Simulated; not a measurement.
An input:

```yaml
crystal:
  lattice:
    - [4.4276938744, 0.0, 0.0]
    - [-2.2138469372, 3.8344953754, 0.0]
    - [0.0, 0.0, 2.4300651459]
  atoms:
    - { symbol: Mo, position: [0.0, 0.0, 0.0] }
    - { symbol: Mo, position: [0.3333333333, 0.6666666667, 0.5] }
    - { symbol: Mo, position: [0.6666666667, 0.3333333333, 0.5] }
hamiltonian:
  xc: pbesol
  pseudopotentials:
    kind: paw
    paw:
      Mo: "pseudopotentials/Mo.paw"
basis:
  ecutwfc: 420
  fft_grid_basis: typed
kpoints:
  mp_grid: { grid: [9, 9, 14], shift: [0, 0, 0] }
magnetization:
  spin_polarized: false
scf:
  occupations: { method: fermi_dirac, width: 0.1 }
  lower_state_search: "off"
output:
  stress: true
```

and its output:

```
Warning: the record states the generating functional pbe (its physics header spells it `PBE`), which answers neither for hamiltonian.xc's functional nor for the pbesol family's — results may be inconsistent (PPs are generated against a specific XC)
Engine: dft, aarch64-unknown-linux-gnu
Pseudopotentials: kind: paw
Pseudopotential: Mo, paw, valence charge 14, recommended cutoff 420 eV (normal) 
Functional definition: PBEsol
  exchange = pbesol_x
  correlation = pbesol_c
Crystal: 3 atoms, lattice volume = 41.258 Å³
Basis set: ecut = 420 eV, 807 PW (Γ)
Bands: 26, of which v1, the nominal top of the filled ones, is band 21 counted from 1 (20 counted from 0)
Symmetry: 24 space group operations
Space group: P6/mmm (ITA 191), of the structure as read, at distance tolerance 3.5e-5 Å
k-points: 96 of 1134
Non-local potential: Mo, projectors of the file, l = 0: 3, l = 1: 2, l = 2: 2, l = 3: 1
PAW form: soft (Blöchl's): semilocal exchange-correlation on the pseudo side does not see the compensation charge
PAW frozen core: Mo, regenerated for the run's functional, and the local potential with it (the file was generated under x = pbe(κ = 0.804, μ = 0.2195149727645171), c = pbe(β = 0.06672455060314922))
PAW one-centre angular grid: Mo, 590 points (default); XC on 64 Gauss nodes
Initial density: superposition of atomic densities (neutral atoms: chi_scale 0, normalization atom), corrected by the library's trained network
Initial wavefunctions: pseudopotential atomic-orbital guess
Functional: x = pbesol(κ = 0.804, μ = 0.12345679012345678), c = pbesol(β = 0.046)
SCF iter   1: F=—  HF=-14690.576728 eV  |F-HF|=—  |Δ(HF+E_count)|=         —  Δρ=1.28e-2  dr2=1.27e-1  ethr=1.77e-3  ⟨swp⟩=5.1  Hψ=10328  notcnv=0
SCF iter   2: F=—  HF=-14690.571820 eV  |F-HF|=—  |Δ(HF+E_count)|=   4.91e-3  Δρ=9.28e-3  dr2=7.94e-2  ethr=3.02e-4  ⟨swp⟩=1.0  Hψ=3265  notcnv=0
SCF iter   3: F=—  HF=-14690.563534 eV  |F-HF|=—  |Δ(HF+E_count)|=   8.29e-3  Δρ=1.48e-3  dr2=7.12e-4  ethr=1.89e-4  ⟨swp⟩=1.8  Hψ=2756  notcnv=0
SCF iter   4: F=—  HF=-14690.563278 eV  |F-HF|=—  |Δ(HF+E_count)|=   2.56e-4  Δρ=4.47e-4  dr2=4.17e-5  ethr=1.69e-6  ⟨swp⟩=2.0  Hψ=4319  notcnv=0
SCF iter   5: F=—  HF=-14690.563272 eV  |F-HF|=—  |Δ(HF+E_count)|=   6.12e-6  Δρ=1.51e-4  dr2=5.09e-6  ethr=9.92e-8  ⟨swp⟩=2.5  Hψ=4156  notcnv=0
SCF iter   6: F=—  HF=-14690.563271 eV  |F-HF|=—  |Δ(HF+E_count)|=   8.44e-7  Δρ=2.81e-5  dr2=2.27e-7  ethr=1.21e-8  ⟨swp⟩=2.8  Hψ=4572  notcnv=0
SCF iter   7: F=-14690.563271 eV  HF=-14690.563271 eV  |F-HF|=1.08e-9  |Δ(HF+E_count)|=   4.96e-8  Δρ=3.53e-6  dr2=1.91e-9  ethr=2.38e-10  ⟨swp⟩=4.0  Hψ=8096  notcnv=0
SCF 1 converged in 7 iterations: F = -14690.563271 eV  dr2 = 1.91e-9
SCF converged after 7 iterations
Free energy (F): -14690.563271 eV
Harris-Foulkes:  -14690.563271 eV  (|F-HF|=1.08e-9)
Internal energy: -14690.454675 eV  (E = F + TS)
E sigma→0 (E₀):  -14690.508973 eV
Entropy (-TS):   -0.108596 eV (-36.199 meV/atom)
Fermi energy:    24.094059 eV
--- Per-component energies (eV) ---
  E_band       = -33.397510
  E_kinetic    = 1345.551335
  E_local      = -2111.663000  (includes V_loc(G=0)·N_el)
  E_nonlocal   = 440.146605
  E_hartree    = 713.487812
  E_xc         = -553.806492
  E_vxc        = -694.223263  (∫ρ·V_xc dr)
  E_paw        = -9434.830412  (= ΣΔE_a)
  E_vpaw       = -440.183394  (= ΣTr[D̂ρ^β])
  E_aug_tail   = 0.000118  (compensation charges beyond the density's cutoff)
  E_ewald      = -5089.968539
  E_core_change = 0.627898  (= ΣΔE_core)
  E_smearing   = -0.108596  (= −TS)
  E_closure    = -0.000000  (closes the sum)
  Σ components = -14690.563271   (vs F -14690.563271, Δ=0.00e0)
--- Stress (GPa, compression-positive) ---
       41.224512       0.000000       0.000000
        0.000000      41.224512       0.000000
        0.000000       0.000000      45.629670
  P = ⅓ Tr σ = 42.6929 GPa (426.929 kbar)
```

The PBEsol equation of state behind this (3 atoms in its input) took 3.5 s of wall time on 2 threads (processor not recorded). The program was a development build.
